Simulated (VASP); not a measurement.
# Settings for AlCo: self-consistent run

AlCo, slab, 8 atoms in the cell. PBEsol; PAW potentials Co, Al (PBE set). VASP 6.6.1. The cell is changed on purpose: last atom moved by 0.04 Å along z.

Wanted: energy within 10 meV/atom; forces within 0.05 eV/Å; site moments within 0.1 μB.

What the run is for: forces.

POSCAR:
```
AlCo
1.0
    2.8194032100      0.0000000000      0.0000000000
    0.0000000000      2.8194032100      0.0000000000
    0.0000000000      0.0000000000     24.8679112350
Co Al
4 4
Direct
    0.5000000000      0.5000000000      0.3015934800
    0.5000000000      0.5000000000      0.4149686400
    0.5000000000      0.5000000000      0.5283437900
    0.5000000000      0.5000000000      0.6417189400
    0.0000000000      0.0000000000      0.3582810600
    0.0000000000      0.0000000000      0.4716562100
    0.0000000000      0.0000000000      0.5850313600
    0.0000000000      0.0000000000      0.7000150100
```

The series start from Plane-wave cutoff (eV): 350; Smearing width (eV): 0.1; k-point mesh: 11 × 11 × 1; Precision mode (PREC): Accurate; Bands in all (NBANDS): 45; Support grid and gradient cutoff: ADDGRID=False GGA_COMPAT=False. Each series keeps the choices made before it, and each single choice may use up half of a tolerance.

## Plane-wave cutoff (eV)

| Plane-wave cutoff (eV) | Energy less reference (meV/atom) | Forces, largest deviation (eV/Å) | Site moments, largest deviation (μB) | SCF iterations | Time (s) |
|---|---|---|---|---|---|
| 270 | 4 | 0.019 | 0.00 | 52 | 111 |
| 310 | -2 | 0.013 | 0.00 | 64 | 132 |
| 350 | -2 | 0.007 | 0.00 | 69 | 270 |
| 400 | -1 | 0.001 | 0.00 | 66 | 281 |
| 490 | 0 | 0.001 | 0.00 | 66 | 340 |
| 610 (reference) | 0 | 0.000 | 0.00 | 59 | 444 |

Chosen: 270, the loosest value from which every tighter one stays within half of the tolerance.

## Smearing width (eV)

| Smearing width (eV) | Energy less reference (meV/atom) | Forces, largest deviation (eV/Å) | Site moments, largest deviation (μB) | SCF iterations |
|---|---|---|---|---|
| 0.4 | 0 | 0.116 | 0.14 | 62 |
| 0.3 | 0 | 0.090 | 0.07 | 62 |
| 0.2 | 0 | 0.060 | 0.04 | 62 |
| 0.15 | 0 | 0.042 | 0.03 | 62 |
| 0.1 | 0 | 0.024 | 0.02 | 52 |
| 0.05 (reference) | 0 | 0.000 | 0.00 | 53 |

Chosen: 0.1.

These runs use the 11 × 11 × 1 mesh, and narrower widths need denser meshes.

## k-point mesh

| k-point mesh | Energy less reference (meV/atom) | Forces, largest deviation (eV/Å) | Site moments, largest deviation (μB) | SCF iterations |
|---|---|---|---|---|
| 4 × 4 × 1 | 12 | 0.168 | 0.28 | 87 |
| 5 × 5 × 1 | -10 | 0.198 | 0.23 | 72 |
| 7 × 7 × 1 | 0 | 0.060 | 0.07 | 63 |
| 8 × 8 × 1 | -1 | 0.034 | 0.04 | 66 |
| 11 × 11 × 1 | 0 | 0.056 | 0.03 | 52 |
| 13 × 13 × 1 | -1 | 0.025 | 0.02 | 66 |
| 15 × 15 × 1 | 0 | 0.020 | 0.02 | 64 |
| 18 × 18 × 1 (reference) | 0 | 0.000 | 0.00 | 64 |

Chosen: 13 × 13 × 1.

## Precision mode (PREC)

| Precision mode (PREC) | Energy less reference (meV/atom) | Forces, largest deviation (eV/Å) | Site moments, largest deviation (μB) | SCF iterations | Time (s) |
|---|---|---|---|---|---|
| SingleN | -9 | 0.126 | 0.01 | 64 | 120 |
| Normal | 0 | 0.010 | 0.00 | 63 | 115 |
| Accurate (reference) | 0 | 0.000 | 0.00 | 66 | 158 |

Chosen: Normal.

## Bands in all (NBANDS)

| Bands in all (NBANDS) | Energy less reference (meV/atom) | Forces, largest deviation (eV/Å) | Site moments, largest deviation (μB) | SCF iterations |
|---|---|---|---|---|
| 30 | 0 | 0.000 | 0.00 | 58 |
| 31 | 0 | 0.000 | 0.00 | 56 |
| 33 | 0 | 0.000 | 0.00 | 60 |
| 36 | 0 | 0.000 | 0.00 | 66 |
| 45 | 0 | 0.000 | 0.00 | 63 |
| 61 (reference) | 0 | 0.000 | 0.00 | 72 |

Chosen: 30.

## Support grid and gradient cutoff

| Support grid and gradient cutoff | Energy less reference (meV/atom) | Forces, largest deviation (eV/Å) | Site moments, largest deviation (μB) | SCF iterations |
|---|---|---|---|---|
| ADDGRID=False GGA_COMPAT=False | 0 | 0.000 | 0.00 | 58 |
| ADDGRID=True GGA_COMPAT=False | 0 | 0.007 | 0.00 | 58 |
| ADDGRID=False GGA_COMPAT=True | 0 | 0.001 | 0.00 | 59 |

Chosen: ADDGRID=False GGA_COMPAT=False.

## All choices together

| Input | Energy less reference (meV/atom) | Forces, largest deviation (eV/Å) | Site moments, largest deviation (μB) | Time (s) |
|---|---|---|---|---|
| the program's defaults (naive) | -1 | 0.230 | 0.28 | 17 |
| chosen settings | 4 | 0.035 | 0.02 | 74 |
| reference settings throughout | 0 | 0.000 | 0.00 | 1795 |

The tolerance is met.

Values of the reference run: Site moments: 1.247, 0.087, 0.093, 0.382, -0.02, -0.003, -0.005, 0.018 μB.

## The input

INCAR:
```
ADDGRID  = False        
ALGO     = Normal         # electronic algorithm
DIPOL    = 0.5 0.5 0.500
EDIFF    = 1E-6           # SCF threshold, eV
ENCUT    = 270            # plane-wave cutoff, eV
GGA      = PS             # functional
GGA_COMPAT= False        
IDIPOL   = 3            
ISIF     = 0              # what is computed and relaxed
ISMEAR   = 1              # smearing method
ISPIN    = 2              # spin polarisation
KPAR     = 2            
LASPH    = True           # aspherical terms in the spheres
LCHARG   = False          # write CHGCAR
LDIPOL   = True         
LMAXMIX  = 4              # l up to which the mixer works
LORBIT   = 11             # projections on sites
LREAL    = False          # projectors in reciprocal space
LWAVE    = False          # write WAVECAR
MAGMOM   = 2 2 2 2 0 0 0 0 # initial moments
NBANDS   = 30             # bands
NELM     = 200            # most SCF steps
NELMDL   = -8           
PREC     = Normal         # precision mode
SIGMA    = 0.1            # smearing width, eV
```

KPOINTS:
```
Automatic mesh
0
Gamma
  13 13 1
  0 0 0
```

Commands:
```
cat potpaw_PBE.64/Co/POTCAR potpaw_PBE.64/Al/POTCAR > POTCAR
mpirun -np 2 vasp_std > vasp.out
```

Limits: The moments start parallel; another order may lie lower.

The chosen input took VASP 6.6.1 74 s on 2 cores (Intel Xeon 6975P-C (Granite Rapids)), a shared host.

## An input that fails: tetrahedra on too few k points

VASP's message: IBZKPT: tetrahedron method fails for NKPT<4. NKPT = 1.

k mesh: 11 × 11 × 1 becomes 1 × 1 × 1.

Changes against the starting input:
```
- ISMEAR = 1
- NELM = 200
- KPAR = 2
+ ISMEAR = -5
+ NELM = 81
```
